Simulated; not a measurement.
**Two states of GdBi2IO4**

```yaml
crystal:
  lattice:
    - [3.92189, 0.00000, 0.00000]
    - [0.00000, 3.92189, 0.00000]
    - [0.00000, 0.00000, 9.66875]
  atoms:
    - { symbol: Bi, position: [0.50000, 0.50000, 0.74280] }
    - { symbol: Bi, position: [0.50000, 0.50000, 0.25720] }
    - { symbol: I, position: [0.00000, 0.00000, 0.50000] }
    - { symbol: O, position: [0.50000, 0.00000, 0.86000] }
    - { symbol: O, position: [0.00000, 0.50000, 0.86000] }
    - { symbol: O, position: [0.50000, 0.00000, 0.14000] }
    - { symbol: O, position: [0.00000, 0.50000, 0.14000] }
    - { symbol: Gd, position: [0.00000, 0.00000, 0.00000] }
```

Method: PBE; PAW, plane waves to 420 eV, 6×6×3 Γ-centred mesh, fermi-dirac occupations (width 0.1 eV), atoms fixed.

State A: no moments (no spin polarisation). State B: Gd8 up (collinear spin).

Question: Which state is lower, and how do they differ?

Answer: State B is lower by 1000.1 meV an atom at zero smearing; in free energy at this smearing B lies -956.6 meV an atom from A.

```csv
state,free energy (meV/atom),largest moment in a small sphere (μB),net moment (μB/cell),gap on mesh (eV),pressure (GPa),largest force (eV/Å)
A,956.6,0.00,0.00,metal,2.5,0.55
B,0.0,6.82,7.00,1.28,3.3,0.65
```

Origin: a known structure type with other elements, at an estimated volume, so it need not be a known compound. Caveats: no spin-orbit coupling, which can shift this gap by tenths of an eV; f shells without a U or exact exchange are poorly placed; open f shell without moments; odd electron count without spin polarisation, so a magnetic state may lie lower.

Time and hardware: of two timed runs behind this (inputs of 8 atoms), the shorter took 58 s of wall time and the longer 94 s, on one thread (processor not recorded). The program was a development build.
